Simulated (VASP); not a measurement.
Crystal: ZnGe2N2.

```
Zn Ge N
1.0
    -1.97006    1.97006    4.66573
     1.97006   -1.97006    4.66573
     1.97006    1.97006   -4.66573
Zn Ge N
1 2 2
Cartesian
  0.0000 0.0000 0.0000
  0.0000 1.9701 2.3329
  1.9701 0.0000 2.3329
  0.0000 0.0000 3.5460
  0.0000 0.0000 5.7855
```

The cell was built by a generator and needn't be a form met in nature.

```yaml
Program: VASP 6.6.1
Task: relaxation of cell and atoms
Functional: PBE
Potentials_or_basis: VASP PAW PBE potentials, release 64 (Zn, Ge_d, N)
Cutoff: 520 eV
k_mesh: 5 × 5 × 5
Occupations: gaussian, width 0.15 eV
Spin: no spin polarisation
```

At the start: pressure 0.3 GPa; volume 14.49 Å³/atom.

Task: Where does the relaxation end?

Result: Over 14 steps the energy falls by 304.6 meV/atom and the volume is 17.22 Å³/atom (+18.9 %); space group I4/mmm (No. 139, to 0.05 Å).

Step by step:
| step | energy change (eV) | largest force (eV/Å) | pressure (GPa) | volume (Å³) |
| --- | --- | --- | --- | --- |
| 1 | 0.0000 | 1.7648 | 0.35 | 72.43 |
| 2 | -0.3720 | 1.5958 | -1.09 | 72.72 |
| 3 | -0.7906 | 0.8293 | -4.13 | 73.05 |
| 4 | -1.0043 | 0.3319 | 4.18 | 67.58 |
| 5 | -1.0047 | 0.3490 | 3.98 | 67.65 |
| 6 | -1.1987 | 0.0789 | 4.89 | 69.68 |
| 7 | -1.2930 | 0.1910 | 6.00 | 71.89 |
| 8 | -1.4091 | 0.0873 | -2.08 | 81.64 |
| 9 | -1.4209 | 0.1132 | -0.62 | 79.50 |
| 10 | -1.4801 | 0.0903 | -0.84 | 82.57 |
| 11 | -1.5111 | 0.0050 | -1.26 | 89.17 |
| 12 | -1.5171 | 0.0253 | -1.25 | 87.21 |
| 13 | -1.5052 | 0.1755 | 1.91 | 83.92 |
| 14 | -1.5228 | 0.0763 | -0.46 | 86.11 |

Final structure:
```xyz
5
Lattice="-2.0054 2.0054 5.3529 2.0054 -2.0054 5.3529 2.0054 2.0054 -5.3529" Properties=species:S:1:pos:R:3 pbc="T T T"
Zn    0.0000    0.0000    0.0000
Ge    0.0000    2.0054    2.6765
Ge    2.0054    0.0000    2.6765
N     0.0000    0.0000    3.2216
N     0.0000    0.0000    7.4843
```

Caveat: the k mesh is coarse (spacing up to 0.45 Å⁻¹), so the values aren't converged; the volume moved by over 15 % at a fixed basis, so the end points are rough.

Timing: the PBE cell relaxation behind this (5 atoms in its input) took 2.3 min of wall time on one MPI rank of Intel Xeon 6975P-C (Granite Rapids). The command was `mpirun -np 1 vasp_std > vasp.out`. The host was shared with other jobs.
